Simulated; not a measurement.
## Settings compared: ThRu₂

Input:

```yaml
crystal:
  lattice:
    - [0.0, 4.1772224, 0.0]
    - [4.1772224, 0.0, 0.0]
    - [2.0886112, 2.0886112, -5.07717173]
  atoms:
    - { symbol: Th, position: [0.0, 0.0, 0.0] }
    - { symbol: Ru, position: [0.75, 0.25, 0.5] }
    - { symbol: Ru, position: [0.25, 0.75, 0.5] }
  symmetry: { tolerance: 0.0003 }
kpoints:
  mp_grid: { grid: [5, 5, 5], shift: [0, 0, 0] }
magnetization:
  spin_polarized: false
scf:
  occupations: { method: fermi_dirac }
hamiltonian:
  pseudopotentials: { kind: paw }
  xc: r2scan
basis:
  ecutwfc: 500
output:
  forces: true
  stress: true
  eigenvalues: true
  write_density: true
  write_potential: true
  elf: true
  volumetric_format: npy
```

Run with:

```bash
dft run input.yaml --threads 1 --pin off --max-ram 2560MiB --backend cpu --events-out ev --progress --plain --runs-dir out
```

Origin of the cell: a known structure type with other elements, at an estimated volume, so it need not be a known compound.

The smearing width isn't typed, so it takes its default of 0.1 eV.

Output of this run (shortened):

```
SCF iter   1: F=—  HF=-25023.001783 eV  Δρ=1.87e-2  dr2=9.89e-1  dr2_τ=2.18e-2
SCF iter   2: F=—  HF=-25022.936032 eV  Δρ=1.34e-2  dr2=1.86e-1  dr2_τ=5.48e-2
SCF iter   3: F=—  HF=-25022.935075 eV  Δρ=4.29e-3  dr2=5.04e-2  dr2_τ=5.83e-4
SCF iter   4: F=—  HF=-25022.930480 eV  Δρ=1.94e-3  dr2=4.40e-3  dr2_τ=3.51e-4
SCF iter   5: F=—  HF=-25022.930987 eV  Δρ=7.11e-4  dr2=2.14e-3  dr2_τ=7.13e-5
SCF iter   6: F=—  HF=-25022.930864 eV  Δρ=4.10e-4  dr2=4.98e-4  dr2_τ=2.37e-6
SCF iter   7: F=—  HF=-25022.930850 eV  Δρ=6.64e-5  dr2=1.28e-5  dr2_τ=2.53e-7
SCF iter   8: F=—  HF=-25022.930853 eV  Δρ=1.80e-5  dr2=8.82e-7  dr2_τ=1.98e-8
SCF iter   9: F=—  HF=-25022.930853 eV  Δρ=1.07e-5  dr2=2.55e-7  dr2_τ=7.94e-9
SCF iter  10: F=-25022.930853 eV  HF=-25022.930853 eV  Δρ=3.74e-6  dr2=2.51e-8  dr2_τ=1.06e-9
SCF 1 converged in 10 iterations: F = -25022.930853 eV  dr2 = 2.51e-8
SCF converged after 10 iterations
Free energy (F): -25022.930853 eV
Harris-Foulkes:  -25022.930853 eV  (|F-HF|=1.60e-8)
Internal energy: -25022.710070 eV  (E = F + TS)
E sigma→0 (E₀):  -25022.820462 eV
Entropy (-TS):   -0.220783 eV (-73.594 meV/atom)
Fermi energy:    11.559508 eV
--- Per-component energies (eV) ---
  E_band       = -531.102001
  E_kinetic    = 1236.789379
  E_local      = -4941.940211  (includes V_loc(G=0)·N_el)
  E_nonlocal   = 847.606664
  E_hartree    = 1747.631242
  E_xc         = -729.590150
  E_vxc        = -712.881401  (∫ρ·V_xc dr)
  E_paw        = -19035.106651  (= ΣΔE_a)
  E_vpaw       = -503.289827  (= ΣTr[D̂ρ^β])
  E_aug_tail   = 0.000187  (compensation charges beyond the density's cutoff)
  E_vtau       = 47.340454  (kinetic-family band-sum trace: ∫τ·v_τ [+ j·A + Jᵃ·Aᵃ] dr)
  E_ewald      = -4147.626419
  E_core_change = -0.474112  (= ΣΔE_core)
  E_smearing   = -0.220783  (= −TS)
  Σ components = -25022.930853   (vs F -25022.930853, Δ=0.00e0)
--- Forces (eV/Å), atoms counted from 1 ---
  atom   1  Th    -0.000000    -0.000000     0.000000
  atom   2  Ru     0.000000     0.000000    -0.000000
  atom   3  Ru     0.000000     0.000000     0.000000
  max |Σ_I F_I| component: 1.30e-18 eV/Å
--- Stress (GPa, compression-positive) ---
      -21.455210       0.000000       0.000000
        0.000000     -21.455210       0.000000
        0.000000       0.000000     -25.374546
  P = ⅓ Tr σ = -22.7617 GPa (-227.617 kbar)
```

The same input was run again with these changes:

1. `basis.ecutwfc` 500 → "700 eV"; `scf.initial_density.chi_scale` default → 0.0
2. `hamiltonian.xc` r2scan → revpbe
3. `scf.n_extra_bands` default → 8; `scf.eigensolver.kind` default → davidson; `kpoints.mp_grid.grid` [5, 5, 5] → [4, 4, 4]
4. `crystal.symmetry` { tolerance: 0.0003 } → { detect: false }; `basis.ecutrho_ratio` default → 12

```tsv
run	end	SCF iterations	P (GPa)	max force component (eV/Å)	moment (μB)	ΔE(σ→0) (meV/atom)
base	converged	10	-22.76	0.000	–	0
1	converged	11	-22.77	0.000	–	-1.48
2	converged	8	-19.79	0.000	–	–
3	converged	11	-22.79	0.000	–	3.96
4	converged	11	-22.76	0.000	–	0.00
```

Energies are compared only where functional, datasets, charge and starting cell are the same.

Not properties of the system: run 3 (too coarse or loose: `kpoints.mp_grid.grid` = [4, 4, 4]).

Caveats of the base run: no moments, though an odd count or open d shells may carry them; no spin-orbit coupling, though heavy elements are present; the k mesh is coarse if the cell is a metal.

Run 2: forces of this functional can be a tenth off on datasets made under PBE.

Time of the base run: 5.7 s on 1 thread of Intel(R) Xeon(R) 6975P-C (Granite Rapids), on a shared host, peak memory 0.63 GiB, from the program's own first density.
